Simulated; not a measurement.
Level of theory: DFT PBE, scalar-relativistic, plane waves, PAW. All cells share a 420 eV cutoff and Γ-centred k meshes spaced at most about 0.3 Å⁻¹ (about 0.25 or finer for metals, 2π included). No spin polarisation.

Each guess is relaxed in cell and atoms at zero pressure, on a coarse mesh first where it starts far from rest and then on a converged one. The steps can't lower the symmetry of the start, but it can rise. Energies are static (0 K, no zero-point motion).

Two unrelaxed guesses for Mg3Si2N:

A.

```yaml
crystal:
  lattice:
    - [4.93564, 0.00000, 0.00000]
    - [-2.46782, 4.27439, 0.00000]
    - [0.00000, 0.00000, 5.18706]
  atoms:
    - { symbol: Mg, position: [0.50000, 0.00000, 0.50000] }
    - { symbol: Mg, position: [0.00000, 0.50000, 0.50000] }
    - { symbol: Mg, position: [0.50000, 0.50000, 0.50000] }
    - { symbol: Si, position: [0.00000, 0.00000, 0.83451] }
    - { symbol: Si, position: [0.00000, 0.00000, 0.16549] }
    - { symbol: N, position: [0.00000, 0.00000, 0.50000] }
```

B.

```yaml
crystal:
  lattice:
    - [3.38661, 0.00000, 0.00000]
    - [0.00000, 3.38661, 0.00000]
    - [0.00000, 0.00000, 7.42219]
  atoms:
    - { symbol: Mg, position: [0.50000, 0.50000, 0.00000] }
    - { symbol: Mg, position: [0.00000, 0.50000, 0.38200] }
    - { symbol: Mg, position: [0.50000, 0.00000, 0.61800] }
    - { symbol: Si, position: [0.00000, 0.50000, 0.73400] }
    - { symbol: Si, position: [0.50000, 0.00000, 0.26600] }
    - { symbol: N, position: [0.00000, 0.00000, 0.00000] }
```

Question: Where do they end, and which end is lower?

Answer: B ends lower, by 0.33 eV/atom. A: P6/mmm at 18.2 Å³/atom → P6/mmm at 30.3 Å³/atom; B: P-4m2 at 14.2 Å³/atom → P-4m2 at 16.3 Å³/atom. Counting Mg or Si atoms around N (for each partner element, those within 1.25 times its shortest distance or 1.15 times the sum of covalent radii, where it is the nearest in units of that sum or under 1.3), the end of A has N 2 and the end of B has N 4. End of A. Conventional cell: a = 5.623 Å, c = 6.642 Å. Around Mg lie 4 Mg at 2.81 Å, 2 N at 2.81 Å and 4 Si at 3.29 Å; Si has 1 N at 1.71 Å, 1 Si at 3.22 Å and 6 Mg at 3.29 Å; N has 2 Si at 1.71 Å and 6 Mg at 2.81 Å. End of B. Conventional cell: a = 3.015 Å, c = 10.760 Å. Mg on a site of symmetry -4m2 is surrounded by 4 N at 2.13 Å and 4 Si at 2.75 Å; around Si lie 2 N at 2.75 Å, 6 Mg at 2.75–2.84 Å and 4 Si at 3.01 Å; N has 4 Mg at 2.13 Å and 4 Si at 2.75 Å; 1 more site not described.

Ends held by symmetry can be saddle points. Neither end is the lowest form computed: that has space group P4/mmm (No. 123) and lies 189 meV/atom below the better end. Even the lowest of the cells shown lies +0.27 eV/atom against the elements. No dispersion correction is applied, so the spacing and binding between layers, chains or molecules are poorly described (P6/mmm), and this can change margins and order among such cells. Some structure types and database cells were kept out of the candidates from the start, so a known form may be missing.
